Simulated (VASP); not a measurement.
Set up this calculation in VASP 6.6.1, as the native input.

| Item | Value |
| --- | --- |
| Task | single point |
| Functional | PBE |
| Potentials or basis | VASP PAW PBE potentials, release 64 (La, H) |
| Cutoff | 520 eV |
| k mesh | 4 × 4 × 1 |
| Occupations | fermi-dirac, width 0.05 eV |
| Spin | no spin polarisation |
| Dipole correction | no |
| Further INCAR settings | ALGO = Fast; EDIFF = 1e-06; NBANDS = 38 |

The structure of LaH2 lies in POSCAR:

```
LaH2
1.0
    3.8439780000      0.0000000000      0.0000000000
    1.8960440000      3.3417000000      0.0000000000
    0.0000000000      0.0000000000     21.0146590000
La H
4 8
Direct
    0.1403953405      0.1688206601      0.0792110403
    0.5423839103      0.4912239279      0.2308364842
    0.8156171998      0.8145240446      0.3781308562
    0.1443488523      0.2294341204      0.5295731423
    0.4902928567      0.5277873537      0.1161623417
    0.8767521512      0.8034739803      0.2675187830
    0.1652346673      0.1395777598      0.4155376016
    0.4939995300      0.5340269922      0.5593915657
    0.8646633087      0.8209599904      0.0320254066
    0.2038976845      0.1471499536      0.1871559753
    0.4752057773      0.5209528085      0.3388886301
    0.8441270100      0.8793611036      0.4870539179
```

The cell was built by a generator and needn't be a form met in nature.

These files were run (other wordings do the same):

INCAR

```
PREC = Accurate
ENCUT = 520
EDIFF = 1E-6
ISMEAR = -1
SIGMA = 0.05
LREAL = F
LASPH = T
NELM = 100
ALGO = Fast
ISIF = 2
LWAVE = F
LCHARG = T
GGA = PE
LELF = T
LVHAR = T
NBANDS = 38
```

KPOINTS

```
regular mesh
0
Gamma
  4 4 1
```

Potentials or basis: VASP PAW PBE potentials, release 64 (La, H).

Launch:

```sh
$ cat potpaw_PBE.64/La/POTCAR potpaw_PBE.64/H/POTCAR > POTCAR
$ mpirun -np 1 vasp_std > vasp.out
```

It gave:

The largest force is 0.876 eV/Å. The band gap on the k mesh is none (metal or under the smearing width).

Caveat: the k mesh is coarse (spacing up to 0.47 Å⁻¹), so the values aren't converged.

Wall time 11 min on 1 thread of Intel(R) Xeon(R) 6975P-C (Granite Rapids), with other jobs on the host, peak memory 0.41 GiB.
